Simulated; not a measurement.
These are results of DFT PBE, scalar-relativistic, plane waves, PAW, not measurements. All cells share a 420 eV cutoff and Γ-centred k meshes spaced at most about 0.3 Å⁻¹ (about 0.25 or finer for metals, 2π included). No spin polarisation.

Temperature and zero-point effects are left out.

Problem. Order these relaxed structures of MgCdTe3 by energy, lowest first, with the energy over the lowest of them.
A.

```
Mg Cd Te
1.0
     5.50131    0.00000    0.00000
     0.00000    5.50131    0.00000
     0.00000    0.00000    5.50131
Mg Cd Te
1 1 3
Direct
  0.00000 0.00000 0.00000
  0.50000 0.50000 0.50000
  0.00000 0.00000 0.50000
  0.50000 0.00000 0.00000
  0.00000 0.50000 0.00000
```

B.

```
Mg Cd Te
1.0
     6.41366    0.00000    0.00000
    -3.20683    5.55439    0.00000
     0.00000    0.00000    5.52107
Mg Cd Te
1 1 3
Cartesian
  0.0000 0.0000 2.7605
  0.0000 0.0000 0.0000
  3.2068 0.0000 0.0000
  -1.6034 2.7772 0.0000
  1.6034 2.7772 0.0000
```

C.

```
Mg Cd Te
1.0
     3.32728    1.92101    4.67885
    -3.32728    1.92101    4.67885
     0.00000   -3.84201    4.67885
Mg Cd Te
1 1 3
Direct
  0.00000 0.00000 0.00000
  0.50000 0.50000 0.50000
  0.50000 0.50000 0.00000
  0.00000 0.50000 0.50000
  0.50000 0.00000 0.50000
```

D.

```
Mg Cd Te
1.0
     5.60078    0.00000    0.00000
     0.00000    5.60078    0.00000
     0.00000    0.00000    5.60078
Mg Cd Te
1 1 3
Cartesian
  0.0000 0.0000 0.0000
  2.8004 2.8004 2.8004
  2.8004 0.0000 2.8004
  2.8004 2.8004 0.0000
  0.0000 2.8004 2.8004
```

Solution. C (0 meV/atom), A (188 meV/atom), B (269 meV/atom), D (341 meV/atom). Forms: C R-3m; A cubic perovskite type, Pm-3m; B P6/mmm; D cubic perovskite type, Pm-3m. Counting Te atoms around Cd and Mg (those within 1.25 times the shortest such distance or 1.15 times the sum of covalent radii, 1.27 where that leaves under three; the shortest distance is added where it exceeds 1.18 times the sum of covalent radii): C has Mg 6 from 3.3 Å, Cd 6; A has Mg 6, Cd 12 from 3.9 Å; B has Mg 12 from 4.2 Å, Cd 6; D has Mg 12 from 4.0 Å, Cd 6. All come from invented guesses. The lowest form computed isn't among them: it has space group R32 (No. 155), 35.4 Å³/atom and lies 0.31 eV/atom below the best shown. Even the lowest of the cells shown lies +0.04 eV/atom against the elements.

These runs have no spin–orbit coupling, which can matter for Te. Cells relaxed within their symmetry can be saddle points. Some structure types and database cells were kept out of the candidates from the start, so a known form may be missing.
